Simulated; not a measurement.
## B started on a Zr site and a Sr vacancy, 3.58 Å apart on the ideal sites in cubic perovskite SrZrO3, 39 atoms, charge 0

All numbers below come from an electronic-structure code, DFT, PBEsol, PAW, plane waves.

Command:

```sh
dft run in.yaml --threads 8 --pin off --max-ram 118750MiB --runs-dir r --events-out ev --progress --plain --backend cuda --devices 0, --max-vram 170GiB
```

The input less its lattice and atoms (starting moments on atoms near the defect: 1 μB in all):

```yaml
crystal:
  symmetry: { detect: false }
kpoints:
  mp_grid: { grid: [1, 1, 1], shift: [0.25, 0.25, 0.25] }
hamiltonian:
  xc: pbesol
magnetization:
  spin_polarized: true
  initial_magnetization: 1
  spin_locking: { lock_magnetization: hard }
scf:
  occupations: { method: fermi_dirac, width: 0.01 }
relax:
  f_tol: 0.03
  max_steps: 80
  escape_saddle: false
  adjacent_minimum: "off"
output:
  forces: true
  eigenvalues: true
  populations: true
```

Start:

```
Sr B Zr O
1.0
     8.26000    0.00000    0.00000
     0.00000    8.26000    0.00000
     0.00000    0.00000    8.26000
Sr B Zr O
7 1 7 24
Cartesian
  0.0352 8.2234 4.1171
  8.2393 4.1326 8.2539
  8.2582 4.1238 4.1353
  4.1184 0.0102 8.2316
  4.1263 0.0308 4.1377
  4.1109 4.1310 0.0329
  4.1282 4.1151 4.1355
  2.0368 2.0494 2.0643
  2.0564 2.0486 6.1939
  2.1146 6.2075 2.0774
  2.0462 6.2234 6.2012
  6.2229 2.0996 2.0758
  6.1576 2.0606 6.1929
  6.2380 6.1723 2.1035
  6.1960 6.2206 6.1710
  2.0851 2.0749 8.2557
  2.0576 2.0111 4.1342
  2.0563 6.2019 0.0019
  2.0253 6.1699 4.0780
  6.1700 2.0802 0.0507
  6.1704 2.0340 4.1315
  6.1747 6.1770 8.2388
  6.1882 6.1746 4.1438
  8.2600 2.0281 2.0548
  0.0120 2.1020 6.2083
  8.2549 6.2053 2.0796
  8.2549 6.2005 6.2239
  4.1574 2.0432 2.0916
  4.1458 2.0555 6.2020
  4.1112 6.1704 2.0664
  4.1266 6.2201 6.1807
  2.0189 0.0029 2.0576
  2.0514 0.0145 6.2095
  2.0634 4.1727 2.0713
  2.0453 4.1390 6.1912
  6.2155 8.2512 2.0758
  6.2061 0.0077 6.2147
  6.1792 4.1053 2.0896
  6.2028 4.1361 6.2136
```

Steps:

```csv
step,energy less the first (eV),largest force component (eV/Å)
start,0.000,2.846
1,-2.498,1.770
2,-3.411,0.932
3,-3.773,1.299
4,-4.411,1.663
5,-5.219,2.339
6,-6.140,2.164
7,-6.893,1.373
8,-7.387,0.783
9,-7.446,1.468
10,-7.802,0.548
11,-8.137,0.374
12,-8.163,0.436
13,-8.357,0.274
14,-8.387,0.267
15,-8.476,0.159
16,-8.488,0.157
17,-8.504,0.094
18,-8.513,0.251
19,-8.526,0.186
20,-8.539,0.214
21,-8.551,0.212
22,-8.584,0.353
23,-8.637,0.313
24,-8.641,0.835
25,-8.694,0.265
26,-8.715,0.174
27,-8.723,0.183
28,-8.729,0.125
29,-8.733,0.045
30,-8.734,0.026
```

A structure on the way, about -3.41 eV from the start:

```
Sr B Zr O
1.0
     8.26000    0.00000    0.00000
     0.00000    8.26000    0.00000
     0.00000    0.00000    8.26000
Sr B Zr O
7 1 7 24
Direct
  0.01609 0.00983 0.48166
  0.00510 0.48133 0.01071
  0.00579 0.49416 0.49115
  0.48225 0.01631 0.01185
  0.49472 0.01414 0.49435
  0.49281 0.48832 0.00860
  0.50310 0.49272 0.50010
  0.24484 0.24597 0.25304
  0.24614 0.24690 0.75962
  0.24795 0.75691 0.24827
  0.24623 0.75202 0.75303
  0.76148 0.24758 0.24672
  0.75111 0.24707 0.75143
  0.75241 0.75234 0.24679
  0.75024 0.75120 0.75208
  0.25914 0.26195 0.03412
  0.25350 0.25637 0.48338
  0.26345 0.73295 0.00030
  0.24904 0.74797 0.49823
  0.73410 0.26387 0.00094
  0.74889 0.24981 0.49873
  0.72473 0.72707 0.00079
  0.74329 0.74418 0.49818
  0.03475 0.25994 0.26387
  0.00190 0.27093 0.73639
  0.99929 0.73679 0.26134
  0.99953 0.72775 0.73266
  0.48435 0.25369 0.25868
  0.49835 0.25409 0.74771
  0.49586 0.74832 0.25414
  0.49738 0.74724 0.74209
  0.26040 0.03461 0.26148
  0.26441 0.00130 0.73475
  0.25649 0.48447 0.25864
  0.25513 0.49785 0.74500
  0.73354 0.00036 0.26622
  0.73201 0.99971 0.73380
  0.74648 0.49730 0.25598
  0.74653 0.49821 0.74609
```

End:

```
Sr B Zr O
1.0
     8.26000    0.00000    0.00000
     0.00000    8.26000    0.00000
     0.00000    0.00000    8.26000
Sr B Zr O
7 1 7 24
Direct
  0.98674 0.99133 0.49623
  0.99634 0.48297 0.98819
  0.00534 0.50285 0.51042
  0.51253 0.01607 0.03616
  0.51175 0.00297 0.51678
  0.50041 0.52021 0.00841
  0.50638 0.52599 0.52000
  0.16517 0.14496 0.17589
  0.24330 0.23239 0.77113
  0.24868 0.76765 0.25448
  0.24665 0.75685 0.74771
  0.77149 0.25220 0.25764
  0.74265 0.24907 0.75201
  0.76022 0.75285 0.25696
  0.75211 0.75428 0.75992
  0.20434 0.19689 0.02126
  0.27013 0.33712 0.54614
  0.29216 0.76803 0.99826
  0.23334 0.70546 0.49895
  0.76375 0.23516 0.00517
  0.71799 0.28169 0.50039
  0.71032 0.76277 0.00767
  0.77015 0.71609 0.50772
  0.02936 0.20366 0.25772
  0.99142 0.28311 0.74056
  0.00421 0.79347 0.26826
  0.00041 0.70291 0.76639
  0.54197 0.27923 0.17657
  0.49290 0.19678 0.78716
  0.50150 0.74377 0.28875
  0.49634 0.77105 0.71697
  0.26352 0.02693 0.25043
  0.22420 0.99862 0.68532
  0.23374 0.54468 0.15238
  0.27854 0.49099 0.78331
  0.72770 0.00473 0.29395
  0.76448 0.99843 0.70490
  0.81468 0.50161 0.23730
  0.70591 0.49775 0.77546
```

Self-consistency was reached.

Time: 31 s of wall time on one NVIDIA GB200 with 8 processor threads, on a host shared with other runs; peak host memory 1.7 GiB.

Question: How much energy did the relaxation gain, and which atom moved most?

Answer: 8.73 eV in 30 steps, from a start with small random displacements (the gain also holds any tilting of the ideal host); atom 8 (B) moved 1.25 Å, the median atom 0.34 Å (drift of the whole cell removed).

The moment started at 1 μB and ended at 1.0 μB; no other spin state is shown. The program warned that the state may not be the lowest. The one k point has no symmetry partners, which can distort the end along one axis.
